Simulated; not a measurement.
# SiO2 with nitrogen replacing Si — gradients around a point defect

Defect: nitrogen replacing Si, cell charge +1, 36 atoms; a supercell of SiO2 (quartz type, P3_221) built from a diffraction structure from the COD, with the ions relaxed around the defect (PBE).

```xyz
36
Lattice="-7.3745 4.2577 5.4084 7.3745 -4.2577 5.4084 2.4582 4.2577 -5.4084" Properties=species:S:1:pos:R:3 pbc="T T T"
N     2.4451    0.0556    3.6093
Si   -4.9699    4.2228    3.6674
Si   -0.0504    4.2828    3.5860
Si    0.0163    4.2042   -1.8265
Si   -1.5134    2.2287    1.7596
Si   -0.9347    1.8884    7.1322
Si   -3.4300    6.4007    1.8970
Si    3.4994    1.9354    1.8620
Si    1.0483    2.1890   -0.0088
Si    1.5226    2.2028    5.3764
Si   -3.4435    2.1570    5.4413
Si    3.4305   -1.9938    5.3697
O     1.7266    1.2148    3.9345
O     1.3491    0.9009   -0.9499
O     6.4959    1.2659   -1.1353
O    -1.0215    5.1357   -0.9751
O     3.4022    0.3678    2.6352
O    -4.0656    5.1567    2.6810
O     0.9376    4.8066    2.4164
O     0.7747    5.0184   -2.9989
O     2.0542    2.2559    1.2646
O     2.9445    2.5692    6.0833
O    -1.9290    2.4225    5.9598
O     4.4449   -1.5244    6.5219
O    -0.4627    2.0818    0.5479
O     0.5219    1.5177    6.4488
O    -1.9519    6.1242    1.3355
O     4.5437    1.6600    0.6433
O    -1.1296    3.2808    2.9243
O     6.5401   -1.2386    2.8768
O     3.9748    3.3821   -2.2637
O     4.0222    3.0781    2.8587
O     0.8559    3.4993    4.6990
O     1.1724    3.5704   -0.8613
O     3.1027   -0.3980    4.7335
O    -3.9668    3.4902    4.6969
```

Atoms are numbered from 1 in the order listed; like atoms form one site, named after its first atom.

The defect sits at fractional position (0.3402, 0.5856, 0.2585).

Method: Kohn–Sham DFT, r2SCAN, plane waves and PAW, scalar-relativistic, 500 eV cutoff, Γ-centred 3×3×4 k-points, Fermi–Dirac smearing 0.01 eV, cell charge +1.

V_zz is the principal component of the electric field gradient with the largest magnitude, η = (V_xx − V_yy)/V_zz and C_Q = eQV_zz/h.

Moments used: Q(14N) = 20.44 mb; Q(17O) = -25.58 mb. A dash for C_Q marks nuclei without such a moment.

The last gradient column comes from a run on the pure host: its own cell of 9 atoms at the same lattice, r2SCAN, 6×6×5 k-points, ions relaxed with PBE. Small differences can come from the two k-meshes. The host run has forces up to 0.3 eV/Å, so its positions are off equilibrium and its gradients hang on them. Its pressure is -3 GPa.

(1) List the sites by distance from the defect with their parameters.

Results:

(1) The run is not spin-polarised.

```csv
site,atoms alike,distance (Å),to the next image (Å),V_zz (10²¹ V/m²),η,C_Q (MHz),V_zz (η) in the pure host
N,1,0.00,7.31,0.78,0.40,0.385,Si 0.64 (0.60)
O35,1,1.38,6.52,27.0,0.31,-16.7,9.22 (0.25)
O31,1,1.39,6.15,27.6,0.23,-17.1,9.22 (0.25)
O17,1,1.40,6.12,27.2,0.34,-16.9,9.22 (0.25)
O13,1,1.40,6.75,27.6,0.26,-17.1,9.22 (0.25)
Si8,1,2.77,4.59,3.29,0.84,–,0.64 (0.60)
Si6,1,5.04,5.21,0.83,0.55,–,0.64 (0.60)
O19,1,5.13,5.22,9.45,0.18,-5.84,9.22 (0.25)
```

The nearest sites are listed, then the nearest (where missing) and the farthest of each element: 8 of 36 sites, with |V_zz| up to 10.86 on the others.

Against the pure host, among the host's own atoms, the gradient tensor moves most on O17 at 1.40 Å, by 20.6 along its most changed direction (V_zz from 9.22 to 27.2); on O19, the farthest listed (5.13 Å), it moves by 1.47. On Si8 the largest value lies along another axis than in the host, so the two V_zz can't be compared directly.

The impurity has 4 O at 1.38–1.40 Å.

The defect repeats with the cell of 36 atoms, so it feels its images. Si6 and O19 lie about as near to a second image as to the first, so V_zz and η there (zeros too) aren't those beside a lone defect. The shape of the repeated cell lowers the symmetry of the defect's site from 2 to 1, so η and the spread among like neighbours partly reflect the cell. A uniform background compensates the cell's charge. At these positions the forces reach 0.4 eV/Å with r2SCAN.

Hardware: 1 thread of Intel Xeon 6975P-C (Granite Rapids) (x86_64; 4 cores open to the job, memory cap 3.0 GiB, no GPU), a shared host with a load of 0.5 a core. Wall time 3.8 min, CPU time 3.8 min, peak memory 2.3 GiB.
